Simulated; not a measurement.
In3Bi: levels along high-symmetry lines

```yaml
crystal:
  lattice:
    - [0.00000, 3.87823, 3.87823]
    - [3.87823, 0.00000, 3.87823]
    - [3.87823, 3.87823, 0.00000]
  atoms:
    - { symbol: Bi, position: [0.00000, 0.00000, 0.00000] }
    - { symbol: In, position: [0.50000, 0.50000, 0.50000] }
    - { symbol: In, position: [0.25000, 0.25000, 0.25000] }
    - { symbol: In, position: [0.75000, 0.75000, 0.75000] }
```

Atom numbers follow the list: Bi1, In2, In3, In4.

The cell was built from the D03 type and relaxed in the same program, and has space group Fm-3m; it needn't be a known or the stable phase.

Spin–orbit coupling is left out, though it moves levels of the heavy atoms by tenths of an eV or more.

Theory: DFT, r2SCAN, all-electron LAPW, scalar-relativistic.

The runs use a Γ-centred 8×8×8 k mesh, Fermi–Dirac smearing of 0.05 eV, basis error target 1 meV/atom, no spin polarisation.

Points in fractions of the reciprocal vectors of this cell: Γ (0, 0, 0), X (0.5, 0, 0.5), U (0.625, 0.25, 0.625), K (0.375, 0.375, 0.75), L (0.5, 0.5, 0.5), W (0.5, 0.25, 0.75). The path joins them by straight lines in the order Γ–X–U–K–Γ–L–W–X; legs that retrace an earlier one aren't tabulated. Energies are in eV from the Fermi level.

**Question.** Is there a gap?

**Answer.** none: bands cross the Fermi level, a metal.

**Question.** List the levels between -8 and 5.5 eV at the symmetry points.

**Answer.** 
Γ: -6.48, -2.85, -1.70 (×3), -0.60, -0.16 (×3), 0.65 (×3), 4.89 (×2)
X: -7.03, -5.55, -4.37, -3.96 (×2), 2.29, 2.61 (×2), 2.91, 3.98 (×2), 4.71, 5.28
U: -6.67, -6.56, -4.71, -3.60, -1.33, 0.30, 0.82, 1.65, 2.76, 3.29, 5.08, 5.16
K: -6.67, -6.56, -4.71, -3.60, -1.33, 0.30, 0.82, 1.65, 2.76, 3.29, 5.08, 5.16
L: -7.64, -4.97, -2.98, -2.34 (×2), -1.00 (×2), 1.33, 2.04, 3.86 (×2), 4.56 (×2)
W: -6.31 (×2), -6.16, -1.52, -1.31, -0.75 (×2), 3.03 (×2), 4.44, 4.58, 5.20, 5.28

The run behind this (4 atoms in its input) took 94 s on one thread of Intel Xeon at 2.5 GHz (Skylake/Cascade Lake), with a peak memory of 0.68 GiB. Launch command: `dft run input.yaml --threads 1 --pin off --max-ram 4096MiB --backend cpu --events-out ev --progress --plain --runs-dir out`. The host was shared with other jobs. The program was a development build.
